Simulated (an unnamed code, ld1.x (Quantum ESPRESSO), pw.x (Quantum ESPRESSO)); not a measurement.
## From atom to crystal: TM potential for silver (Ag)

| Quantity | Value |
| --- | --- |
| Element | silver (Ag) |
| Generator | ld1.x (Quantum ESPRESSO) 7.5 |
| Type | norm-conserving Troullier–Martins (Kleinman–Bylander form) |
| Functional | PBEsol |
| Relativity | scalar-relativistic |
| Frozen core | [Kr] |
| Valence charge | 11 |
| Reference configuration | 4d10 5s1 5p0 |
| Partial waves | 5s (bound): rc 2.50 bohr; 4d (bound): rc 1.35 bohr; 5p (bound, empty): rc 3.05 bohr |
| Local potential | the p channel |
| Core correction | none |

Atomic tests: cutoffs needed: 80 Ry and 110 Ry (the cutoffs (Ry, on a coarse ladder) from which the occupation-weighted sum of valence levels, in a spherical-Bessel basis at the reference potential, stays within 10 and 1 mRy of its value at 400 Ry); ghost test: no extra level below or beside the all-electron valence levels (s, d, p, f tested) (spherical-Bessel basis up to 400 Ry, 20 bohr box); configuration tests: 1 of 7 tests not solved or not reliable.

Crystal test: fcc Ag in pw.x 7.5, no spin, 14³ k-points, Fermi–Dirac smearing 0.01 Ry, cutoffs 135/540 Ry. The reference is all-electron LAPW (unnamed code) with the same functional, mesh and smearing; V0 and B0 come from Birch–Murnaghan fits to the pressures at five volumes. Errors are pseudo minus all-electron; Δ is the rms difference of the E(V) curves that follow from these fits, minima aligned, over ±6 % about the mean V0. Mesh and smearing are coarse, so the numbers serve the comparison and aren't converged zero-temperature values; the lattice is a test structure that the element need not adopt.

All-electron: a0 = 4.054 Å (V0 = 16.66 Å³/atom), B0 = 118.5 GPa.

Problem. How far does the potential miss the all-electron equation of state?

Solution. mean pressure error (GPa): +10.57. The pressure does not cross zero within the volumes sampled, so no fit is given. The largest radius (3.05 bohr) exceeds half the bond length (2.71 bohr), so the spheres overlap, which is one possible source of error among others. This is a poor potential for the solid. Atomic configuration tests: 1 of 7 tests not solved or not reliable.

| V (Å³/atom) | P all-electron (GPa) | P pseudo (GPa) |
| --- | --- | --- |
| 15.891 | 6.42 | 19.61 |
| 16.309 | 2.69 | 14.38 |
| 16.727 | -0.47 | 9.94 |
| 17.145 | -3.13 | 6.15 |
| 17.563 | -5.37 | 2.92 |

Problem. At the middle volume, how do free energy and pressure move when the wave cutoff is lowered (ecutrho kept at four times it)?

Solution.

```json
{"cutoff (Ry)": "61", "shift of F (meV/atom)": "+783.7", "shift of P (GPa)": "-46.72"}
{"cutoff (Ry)": "81", "shift of F (meV/atom)": "+26.1", "shift of P (GPa)": "-1.85"}
{"cutoff (Ry)": "108", "shift of F (meV/atom)": "+9.8", "shift of P (GPa)": "-0.01"}
```

The run at the middle volume (104 k-points, 7 iterations) took about 58 s on one core of a shared host (Neoverse-V1, 32 threads, 247 GiB, load 30).
